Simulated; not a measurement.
Input and command of a plane-wave DFT calculation:

```yaml
crystal:
  lattice:
    - [4.1015025552, 0.0, 0.0]
    - [-2.0507512776, 3.5520054065, 0.0]
    - [0.0, 0.0, 15.9531630388]
  atoms:
    - { symbol: Hg, position: [0.3333333333, 0.6666666667, 0.25] }
    - { symbol: Hg, position: [0.6666666667, 0.3333333333, 0.75] }
    - { symbol: I, position: [0.3333333333, 0.6666666667, 0.6275] }
    - { symbol: I, position: [0.6666666667, 0.3333333333, 0.1275] }
    - { symbol: I, position: [0.3333333333, 0.6666666667, 0.8725] }
    - { symbol: I, position: [0.6666666667, 0.3333333333, 0.3725] }
basis:
  ecutwfc: 420
kpoints:
  mp_grid: { grid: [12, 12, 2] }
hamiltonian:
  xc: pbe
scf:
  occupations: { method: gaussian, width: 0.02 }
output:
  forces: true
  stress: true
  eigenvalues: true
relax:
  adjacent_minimum: "off"
  f_tol: 0.01
  max_steps: 80
  cell: { stress_tol: 0.05 }
```

```bash
dft run input.yaml --threads 1 --pin off --max-ram 2560MiB --backend cpu --events-out ev --progress --plain --runs-dir out
```

Processor: Intel(R) Xeon(R) 6975P-C (Granite Rapids), 1 thread, on a host shared with other jobs.

Problem. How long does it run, and how much memory does it take?

Solution. About 79 s on 1 thread of Intel(R) Xeon(R) 6975P-C (Granite Rapids), on a shared host, peak memory 0.77 GiB. It solves 65 bands at 38 k points (the mesh reduced by the symmetry that the task leaves, which can be less than the crystal's) with about 4859 plane waves (on the last cell), in 35 SCF iterations over 5 ionic steps.
